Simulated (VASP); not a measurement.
# TePt (P-6m2) in VASP: further runs

The runs below take TePt through atomic charges, electron localisation function, with PBEsol.

Everything below comes from runs of VASP 6.6.1. Logs are shortened: lines on timing, memory, paths and dates and some standing lists are left out, and cuts for length are marked.

**1. The crystal as given**

It takes space group P-6m2 (No. 187, hexagonal). The conventional cell has a = 3.955 Å, b = 3.955 Å, c = 3.860 Å, α = 90.00°, β = 90.00°, γ = 120.00°. Pt (site symmetry -6m2) has 6 Te at 2.99 Å as nearest neighbours. Te (site symmetry -6m2) has 6 Pt at 2.99 Å as nearest neighbours.

Measurements of this composition are mostly on another form, of space group No. 166.

**2. Atomic charges, PBEsol**

File INCAR:

```
SYSTEM = TePt
PREC = Accurate ; ENCUT = 520
EDIFF = 1E-7 ; ISMEAR = 0
SIGMA = 0.02 ; LREAL = .FALSE.
LASPH = .TRUE. ; NELM = 80
ALGO = Normal ; ISIF = 2
LWAVE = .FALSE. ; LCHARG = .TRUE.
GGA = PS ; LORBIT = 11
LELF = .TRUE. ; LVHAR = .TRUE.
```

File KPOINTS:

```
regular mesh
0
G
  8 8 7
  0 0 0
```

File POSCAR:

```
TePt
1.0
    3.9548758500      0.0000000000      0.0000000000
   -1.9774379300      3.4250229600      0.0000000000
    0.0000000000      0.0000000000      3.8597628900
Pt Te
1 1
Direct
    0.0000000000      0.0000000000      0.0000000000
    0.6666666667      0.3333333333      0.5000000000
```

Potentials or basis: VASP PAW PBE potentials, release 64 (Pt, Te).

Run with:

```bash
$ cat potpaw_PBE.64/Pt/POTCAR potpaw_PBE.64/Te/POTCAR > POTCAR
$ mpirun -np 1 vasp_std > vasp.out
```

OUTCAR:

```text
SYSTEM = TePt
   PREC = Accurate
   ENCUT = 520
   EDIFF = 1E-7
   ISMEAR = 0
   LREAL = .FALSE.
   LASPH = .TRUE.
   NELM = 80
   ISIF = 2
   GGA = PS
   LORBIT = 11

 ion  position               nearest neighbor table
   1  0.000  0.000  0.000-   2 2.99   2 2.99   2 2.99   2 2.99   2 2.99   2 2.99
   2  0.667  0.333  0.500-   1 2.99   1 2.99   1 2.99   1 2.99   1 2.99   1 2.99

  LATTYP: Found a hexagonal cell.
 ALAT       =     3.9548758500
 C/A-ratio  =     0.9759504562

  Lattice vectors:

 A1 = (   3.9548758500,   0.0000000000,   0.0000000000)
 A2 = (  -1.9774379300,   3.4250229600,   0.0000000000)
 A3 = (   0.0000000000,   0.0000000000,   3.8597628900)

Analysis of symmetry for initial positions (statically):
=====================================================================
 Subroutine PRICEL returns:
 Original cell was already a primitive cell.

 Routine SETGRP: Setting up the symmetry group for a
 hexagonal supercell.

 Subroutine GETGRP returns: Found 12 space group operations
 (whereof 12 operations were pure point group operations)
 out of a pool of 24 trial point group operations.

The static configuration has the point symmetry D_3h.

Analysis of symmetry for dynamics (positions and initial velocities):
=====================================================================
 Subroutine PRICEL returns:
 Original cell was already a primitive cell.

 Routine SETGRP: Setting up the symmetry group for a
 hexagonal supercell.

 Subroutine GETGRP returns: Found 12 space group operations
 (whereof 12 operations were pure point group operations)
 out of a pool of 24 trial point group operations.

The dynamic configuration has the point symmetry D_3h.

 Subroutine INISYM returns: Found 12 space group operations
 (whereof 12 operations are pure point group operations),
 and found     1 'primitive' translations

----------------------------------------------------------------------------------------

                                     Primitive cell

  volume of cell :      52.2826

  direct lattice vectors                    reciprocal lattice vectors
     3.954875850  0.000000000  0.000000000     0.252852438  0.145984423  0.000000000
    -1.977437930  3.425022960  0.000000000     0.000000000  0.291968846  0.000000000
     0.000000000  0.000000000  3.859762890     0.000000000  0.000000000  0.259083272

  length of vectors
     3.954875850  3.954875857  3.859762890     0.291968846  0.291968846  0.259083272

  position of ions in fractional coordinates (direct lattice)
     0.000000000  0.000000000  0.000000000
     0.666666667  0.333333333  0.500000000

  ion indices of the primitive-cell ions
   primitive index   ion index
                 1           1
                 2           2

----------------------------------------------------------------------------------------

 KPOINTS: regular mesh

Automatic generation of k-mesh.
 Grid dimensions read from file:
 generate k-points for:    8    8    7

 Generating k-lattice:

  Cartesian coordinates                     Fractional coordinates (reciprocal lattice)
     0.031606555  0.018248053  0.000000000     0.125000000  0.000000000  0.000000000
     0.000000000  0.036496106  0.000000000     0.000000000  0.125000000  0.000000000
     0.000000000  0.000000000  0.037011896     0.000000000  0.000000000  0.142857143

  Length of vectors
     0.036496106  0.036496106  0.037011896

  Shift w.r.t. Gamma in fractional coordinates (k-lattice)
     0.000000000  0.000000000  0.000000000

 Subroutine IBZKPT returns following result:
 ===========================================

 Found     40 irreducible k-points:

 Following reciprocal coordinates:
            Coordinates               Weight
  0.000000  0.000000  0.000000      1.000000
  0.125000  0.000000  0.000000      6.000000
  0.250000  0.000000  0.000000      6.000000
  0.375000  0.000000  0.000000      6.000000
  0.500000  0.000000  0.000000      3.000000
  0.125000  0.125000  0.000000      6.000000
[... 16 lines left out ...]
  0.250000  0.000000  0.285714     12.000000
  0.375000  0.000000  0.285714     12.000000
 [... further k-points ...]
   k-points           NKPTS =     40   k-points in BZ     NKDIM =     40   number of bands    NBANDS=     12
   number of dos      NEDOS =    301   number of ions     NIONS =      2
   total plane-waves  NPLWV =  27000
   dimension x,y,z NGX =    30 NGY =   30 NGZ =   30
   dimension x,y,z NGXF=    60 NGYF=   60 NGZF=   60
   ions per type =               1   1
   NGX,Y,Z   is equivalent  to a cutoff of  12.61, 12.61, 12.92 a.u.
   NGXF,Y,Z  is equivalent  to a cutoff of  25.22, 25.22, 25.84 a.u.
 SYSTEM =  TePt
   PREC   = accura    normal or accurate (medium, high low for compatibility)
   ISTART =      0    job   : 0-new  1-cont  2-samecut
   ICHARG =      2    charge: 1-file 2-atom 10-const
   ISPIN  =      1    spin polarized calculation?
   LNONCOLLINEAR =      F non collinear calculations
   LSORBIT =      F    spin-orbit coupling
   LASPH  =      T    aspherical Exc in radial PAW
   ENCUT  =  520.0 eV  38.22 Ry    6.18 a.u.   7.35  7.35  7.18*2*pi/ulx,y,z
   NELM   =     80;   NELMIN=  2; NELMDL= -5     # of ELM steps
   EDIFF  = 0.1E-06   stopping-criterion for ELM
   LREAL  =      F    real-space projection
   EDIFFG = 0.1E-05   stopping-criterion for IOM
   NSW    =      0    number of steps for IOM
   IBRION =     -1    ionic relax: 0-MD 1-quasi-New 2-CG
   NFREE  =      0    steps in history (QN), initial steepest desc. (CG)
   ISIF   =      2    stress and relaxation
   ISYM   =      2    0-nonsym 1-usesym 2-fastsym
   POTIM  = 0.5000    time-step for ionic-motion
   TEBEG  =    0.0;   TEEND  =   0.0 temperature during run
   PSTRESS=    0.0 pullay stress
   NELECT =      16.0000    total number of electrons
   NUPDOWN=      -1.0000    fix difference up-down
   EMIN   =  10.00;   EMAX   =-10.00  energy-range for DOS
   EFERMI =   0.00;   METHOD = LEGACY
   ISMEAR =     0;   SIGMA  =   0.02  broadening in eV -4-tet -1-fermi 0-gaus
   EFERMI_NEDOS =   21; number of points for ismear=-14 and -15
   IALGO  =     38    algorithm
   IMIX   =      4    mixing-type and parameters
     AMIX     =   0.40;   BMIX     =  1.00
     AMIX_MAG =   1.60;   BMIX_MAG =  1.00
  volume/ion in A,a.u.               =      26.14       176.41
  Fermi-wavevector in a.u.,A,eV,Ry     =   1.103221  2.084785 16.559603  1.217096
  Thomas-Fermi vector in A             =   2.239676
   LORBIT       =     11    0 simple, 1 ext, 2 COOP (PROOUT), +10 PAW based schemes
   GGA     = PS    functional components
   LHFCALC =     F    Hartree Fock is set to
   AEXX    =    0.0000 exact exchange contribution
   IVDW    =     0    specifies the selected vdW correction
   LEPSILON=     F    determine dielectric tensor
   LRPA    =     F    only Hartree local field effects (RPA)
 non-spin polarized calculation
 Gauss-broadening in eV      SIGMA  =   0.02
  energy-cutoff  :      520.00
  volume of cell :       52.28
 maximum number of plane-waves:      1431
 NGX is ok and might be reduce to    30
   NGX = 15   NGY = 15   NGZ = 15

 number of electron      16.0000002 magnetization

 Free energy of the ion-electron system (eV)
  ---------------------------------------------------
  ext. energy  EPLUGINS =         0.00000000
  ---------------------------------------------------
  free energy    TOTEN  =        -9.73431960 eV

  energy without entropy =       -9.73386115  energy(sigma->0) =       -9.73409038

 E-fermi :   6.5125     XC(G=0): -10.4524

 val. band max:        6.4302276587   @ k =   0.1250   0.1250   0.0000
 cond. band min:       6.5129134993   @ k =   0.2500   0.2500   0.2857
 fundamental gap:      0.0826858406
 Fermi energy:         6.5125489064

 k-point     1 :       0.0000    0.0000    0.0000
  band No.  band energies     occupation
      1      -6.1530      2.00000
      2       3.3611      2.00000
      3       3.3611      2.00000
      4       3.4471      2.00000
      5       4.4204      2.00000
      6       4.4204      2.00000
      7       5.0295      2.00000
      8       6.8770      0.00000
      9       7.4193      0.00000
     10       7.4193      0.00000
     11      12.5699      0.00000
     12      12.9773      0.00000

 k-point     2 :       0.1250    0.0000    0.0000
  band No.  band energies     occupation
      1      -6.0186      2.00000
      2       2.9400      2.00000
      3       3.4497      2.00000
      4       3.5746      2.00000
      5       3.9326      2.00000
      6       4.4050      2.00000
      7       5.6978      2.00000
      8       5.9352      2.00000
      9       7.0853      0.00000
     10       8.2962      0.00000
     11      12.2036      0.00000
     12      13.4202      0.00000

 k-point     3 :       0.2500    0.0000    0.0000
  band No.  band energies     occupation
      1      -5.6556      2.00000
      2       1.9815      2.00000
      3       3.4313      2.00000
      4       3.6978      2.00000
      5       3.7202      2.00000
      6       4.3684      2.00000
      7       5.2145      2.00000
      8       6.3895      2.00000
      9       6.6847      0.00000
     10       8.7828      0.00000
     11      12.1612      0.00000
     12      13.9625      0.00000
[... 286 lines left out ...]
 k-point    23 :       0.2500    0.0000    0.2857
  band No.  band energies     occupation
      1      -5.2226      2.00000
      2       1.6068      2.00000
      3       2.6612      2.00000
      4       3.2803      2.00000
      5       4.0265      2.00000
      6       4.4147      2.00000
      7       4.8745      2.00000
      8       5.9891      2.00000
      9       7.3069      0.00000
     10       9.8953      0.00000
     11      11.9106      0.00000
     12      14.0144      0.00000

 k-point    24 :       0.3750    0.0000    0.2857
  band No.  band energies     occupation
      1      -4.8776      2.00000
      2       1.3770      2.00000
      3       2.4300      2.00000
      4       3.1032      2.00000
      5       4.1685      2.00000
      6       4.6955      2.00000
      7       4.9421      2.00000
      8       5.7116      2.00000
      9       7.0850      0.00000
     10       8.6902      0.00000
     11      11.3502      0.00000
     12      13.8287      0.00000

 [... further k-points ...]

------------------------ aborting loop because EDIFF is reached ----------------------------------------

  FORCE on cell =-STRESS in cart. coord.  units (eV):
  Direction    XX          YY          ZZ          XY          YZ          ZX
  --------------------------------------------------------------------------------------
  -------------------------------------------------------------------------------------
  Total       -4.4808802     -4.4808802     -6.3689295      0.0000000      0.0000000      0.0000000
  in kB     -137.3146731   -137.3146735   -195.1731434      0.0000002      0.0000000      0.0000000
  external PRESSURE =    -156.6008300 kB  Pullay stress =       0.0000000 kB

 VOLUME and BASIS-vectors are now :
 -----------------------------------------------------------------------------
  energy-cutoff  :      520.00
  volume of cell :       52.28
      direct lattice vectors                 reciprocal lattice vectors
     3.954875850  0.000000000  0.000000000     0.252852438  0.145984423  0.000000000
    -1.977437930  3.425022960  0.000000000     0.000000000  0.291968846  0.000000000
     0.000000000  0.000000000  3.859762890     0.000000000  0.000000000  0.259083272

 POSITION                                       TOTAL-FORCE (eV/Angst)
 -----------------------------------------------------------------------------------
      0.00000      0.00000      0.00000        -0.000000     -0.000000      0.000000
      1.97744      1.14167      1.92988         0.000000      0.000000      0.000000
 -----------------------------------------------------------------------------------
    total drift:                               -0.000000     -0.000000      0.000000

  FREE ENERGIE OF THE ION-ELECTRON SYSTEM (eV)
  ---------------------------------------------------
  free  energy   TOTEN  =        -9.7343195997 eV

  energy  without entropy=       -9.7338611527  energy(sigma->0) =       -9.73409038

 total charge

# of ion       s       p       d       tot
------------------------------------------
    1        0.559   0.254   8.120   8.932
    2        1.426   1.671   0.061   3.159
--------------------------------------------------
tot          1.985   1.925   8.181  12.091
```

Run time: 30 s. Hardware: 1 thread of AMD EPYC 7R43 (Zen 3), shared host; peak memory 0.15 GiB.

What came out:

```yaml
Free_energy: -9.7343 eV
Pressure: -15.7 GPa
Band_gap_on_the_k_mesh: none (metal or under the smearing width)
Valence_electrons_inside_the_program's_atomic_spheres: Pt 8.93; Te 3.16
```

Stress tensor (GPa, compression positive):
```
-13.73   0.00   0.00
  0.00 -13.73   0.00
  0.00   0.00 -19.52
```

Levels at points of the mesh, in eV from the Fermi level:
| k point | band 5 | band 6 | band 7 | band 8 | band 9 | band 10 | band 11 | band 12 |
| --- | --- | --- | --- | --- | --- | --- | --- | --- |
| (0.00, 0.00, 0.00) | -2.09 | -2.09 | -1.48 | 0.36 | 0.91 | 0.91 | 6.06 | 6.46 |
| (0.50, 0.00, 0.00) | -2.25 | -2.20 | -1.43 | -1.13 | 1.46 | 2.34 | 5.37 | 7.06 |

Caveat: so large a pressure means that the cell lies far from this level's equilibrium, or that cutoff or potentials fall short; the potentials were made for another functional, which shifts forces and pressure.

**3. Electron localisation function, PBEsol**

File INCAR:

```
SYSTEM = TePt
PREC = Accurate
ENCUT = 520
EDIFF = 1E-6
ISMEAR = 0
SIGMA = 0.02
LREAL = .False.
LASPH = .True.
NELM = 80
ALGO = Fast
ISIF = 2
LWAVE = .False.
LCHARG = .True.
GGA = PS
LELF = .True.
```

File KPOINTS:

```
Automatic mesh
0
Gamma
  8 8 7
  0 0 0
```

POSCAR is that of step 2.

Potentials or basis: VASP PAW PBE potentials, release 64 (Pt, Te).

Run with:

```bash
$ cat potpaw_PBE.64/Pt/POTCAR potpaw_PBE.64/Te/POTCAR > POTCAR
$ mpirun -np 1 vasp_std > vasp.out
```

It took 35 s on 1 thread of AMD EPYC 7R43 (Zen 3), shared host; peak memory 0.14 GiB.

The run converged. Its results:

```yaml
Free_energy: -9.7343 eV
Pressure: -15.7 GPa
Band_gap_on_the_k_mesh: none (metal or under the smearing width)
```

Stress tensor (GPa, compression positive):
```
-13.72   0.00   0.00
  0.00 -13.72   0.00
  0.00   0.00 -19.51
```

Levels at points of the mesh, in eV from the Fermi level:
| k point | band 5 | band 6 | band 7 | band 8 | band 9 | band 10 | band 11 | band 12 |
| --- | --- | --- | --- | --- | --- | --- | --- | --- |
| (0.00, 0.00, 0.00) | -2.09 | -2.09 | -1.48 | 0.36 | 0.91 | 0.91 | 6.06 | 6.46 |
| (0.50, 0.00, 0.00) | -2.25 | -2.20 | -1.43 | -1.13 | 1.46 | 2.34 | 5.37 | 7.06 |

Caveat: so large a pressure means that the cell lies far from this level's equilibrium, or that cutoff or potentials fall short; the potentials were made for another functional, which shifts forces and pressure. The run has no spin-orbit coupling, so splittings on Pt, Te are missing.

**4. The reference run**

An earlier run on the cell as given: functional PBE; potentials or basis VASP PAW PBE potentials, release 64 (Pt, Te); cutoff 520 eV; k mesh 8 × 8 × 7; occupations fermi-dirac, width 0.05 eV; no spin polarisation.

* Pressure: -11.7 GPa
* Band gap on the k mesh: none (metal or under the smearing width)

**5. The runs side by side**

```tsv
task	level	smearing	gap on the mesh (eV)	pressure (GPa)
atomic charges	PBEsol	gaussian 0.02 eV	none	-15.7
electron localisation function	PBEsol	gaussian 0.02 eV	none	-15.7
single point	PBE	fermi-dirac 0.05 eV	none	-11.7
```

Alike in all rows: potentials or basis VASP PAW PBE potentials, release 64 (Pt, Te); no spin polarisation; cell as given; k mesh 8 × 8 × 7; cutoff (eV) 520.

Every run on the cell as given and a fine mesh finds a metal. The pressure there spans -15.7 GPa (PBEsol) to -11.7 GPa (PBE); a positive pressure means that this level wants a larger cell, a negative one a smaller.

Caveats: so large a pressure means that the cell lies far from this level's equilibrium, or that cutoff or potentials fall short (some runs); the potentials were made for another functional, which shifts forces and pressure (some runs).

Total energies depend on the potentials used, so only differences within one code and one set of settings carry meaning.
